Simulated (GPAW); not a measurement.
Wanted: a Python script for a GPAW 26.7.0 run.

| Quantity | Value |
| --- | --- |
| Task | single point from a typed occupation |
| Functional | PBE |
| Potentials or basis | GPAW PAW data sets (gpaw-data 1.2.1) |
| Cutoff | 600 eV |
| Basis | pw |
| k mesh | 4 × 7 × 7 |
| Occupations | gaussian, width 0.05 eV |
| Spin | collinear spin, antiferromagnetic start |
| Starting moments | [3.0, -3.0, 0.0, 0.0] μB |
| Hubbard terms | Cr d U = 2 eV |
| Maxiter | 120 |
| start of the occupation matrix | atoms |
| Convergence | density=0.0001 energy=1e-05 |

The structure of CrN lies in POSCAR:

```
CrN
1.0
    5.2129554600      0.0000000000      0.0000000000
    0.0000000000      2.6064777300      0.0000000000
    0.0000000000      0.0000000000      2.6064777300
Cr N
2 2
Direct
    0.0000000000      0.0000000000      0.0000000000
    0.5000000000      0.0000000000      0.0000000000
    0.2500000000      0.5000000000      0.5000000000
    0.7500000000      0.5000000000      0.5000000000
```

The cell comes from a database or a generator and needn't be the stable form of this composition.

The input as run:

run.py

```python
import numpy as np
from ase.io import read
from gpaw import PW
from gpaw.dft import DFT
from gpaw.hubbard import aoom

atoms = read('POSCAR')
atoms.set_initial_magnetic_moments([3.0, -3.0, 0.0, 0.0])

dft = DFT(atoms,
          mode=PW(600),
          xc='PBE',
          kpts={'size': (4, 7, 7), 'gamma': True},
          occupations={'name': 'methfessel-paxton', 'order': 0, 'width': 0.05},
          setups={'Cr': ':d,2.0'},
          nbands=28,
          convergence={'density': 0.0001, 'energy': 1e-05},
          maxiter=120,
          txt='gpaw.txt')
print(f'Energy: {dft.calculate_energy():.6f} eV')
print('Forces (eV/A):')
print(dft.calculate_forces().round(4))
print('Stress (eV/A^3):', dft.calculate_stress().round(6))
print('Moments:', dft.magmoms()[1][:, 2].round(3))
dft.write_converged()
dft.write_gpw_file('gs.gpw')
for a, l in {0: 2, 1: 2}.items():
    setup = dft.setups[a]
    for s, D_ii in enumerate(dft.density.D_asii[a]):
        n_mm = aoom(D_ii, l, setup.l_j, setup.n_j, setup.N0_q)[0]
        print(f'atom {a} spin {s} trace {n_mm.trace():.4f} eigenvalues', *np.linalg.eigvalsh(n_mm).round(3))
        np.savetxt(f'occupation-{a}-{s}.dat', n_mm, fmt='%8.4f')
```

Potentials or basis: GPAW PAW data sets (gpaw-data 1.2.1), pw.

Run with:

```console
$ OMP_NUM_THREADS=1 python run.py
```

It gave:

```yaml
Pressure: -0.3 GPa
Band_gap_on_the_k_mesh: none (metal or under the smearing width)
Net_moment: 0.00 μB per cell
Site_moments: Cr +2.76, -2.76; N +0.00 μB
```

Caveat: the cutoff is short for stress and forces, so pressures can be off by a GPa or more.

It took 3.4 min on 1 thread of Intel(R) Xeon(R) Processor @ 2.50GHz (Skylake/Cascade Lake), with other jobs on the host, peak memory 0.18 GiB.
